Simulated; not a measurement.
CrTe₂: from a trial structure to a relaxed crystal

All numbers below come from DFT PBE, scalar-relativistic, plane waves, PAW. Cutoff 420 eV, Γ-centred k mesh, Gaussian smearing, collinear spin, first started from parallel moments.

CrTe₂ was placed on the CaC2 structure type (I4/mmm, No. 139), with Cr in place of Ca, Te in place of C, at a guessed volume.

```
CELL_PARAMETERS angstrom
-2.32373 2.32373 3.81116
2.32373 -2.32373 3.81116
2.32373 2.32373 -3.81116
ATOMIC_POSITIONS crystal
Cr 0.00000 0.00000 0.00000
Te 0.59300 0.59300 0.00000
Te 0.40700 0.40700 0.00000
```

Cell and atoms relax at zero pressure; the relaxation can't lower the symmetry of the start. After a coarse first stage the cell is made exact in the group found at 0.06 Å.

Formation energies are uncorrected and refer to the elements' standard structures at the same level.

Task: Which crystal results?

Result: It keeps I4/mmm (No. 139), but not the shape of the type it started on. Conventional cell: a = 3.364 Å, c = 13.811 Å. Cr has 8 Te at 2.90 Å and 4 Cr at 3.36 Å; Te is coordinated by 4 Cr at 2.90 Å and 5 Te at 3.31–3.36 Å.

```cif
data_structure
_symmetry_space_group_name_H-M 'I4/mmm'
_symmetry_Int_Tables_number 139
_cell_length_a 3.3641
_cell_length_b 3.3641
_cell_length_c 13.8112
_cell_angle_alpha 90.000
_cell_angle_beta 90.000
_cell_angle_gamma 90.000
_cell_volume 156.30
loop_
_atom_site_label
_atom_site_type_symbol
_atom_site_symmetry_multiplicity
_atom_site_Wyckoff_symbol
_atom_site_fract_x
_atom_site_fract_y
_atom_site_fract_z
_atom_site_occupancy
Cr1 Cr 2 a 0.00000 0.00000 0.00000 1
Te1 Te 4 e 0.50000 0.50000 0.11993 1
```

Task: What are its volume, energy, gap and moment?

Result: The volume per atom is 26.1 Å³ and the density is 6.5 g/cm³. The energy over the elements is 0.13 eV/atom. The gap on the 20×20×20 mesh is 0 eV (a metal) and the net moment per atom is 0.84 μB. The largest site moment is 2.89 μB.

The final run used a 20×20×20 mesh on its 3-atom cell and 0.10 eV smearing. For metals, differences of a few meV/atom aren't resolved. No dispersion correction is applied, so the spacing between layers, chains or molecules is poorly fixed, and with it the volume and density. Spin–orbit coupling is left out. Symmetry constrained the relaxation, so the result can be a saddle point.

Cost: 3 runs of about 8.5 core-minutes in all, on Intel Xeon 6975P-C (Granite Rapids) (shared hosts).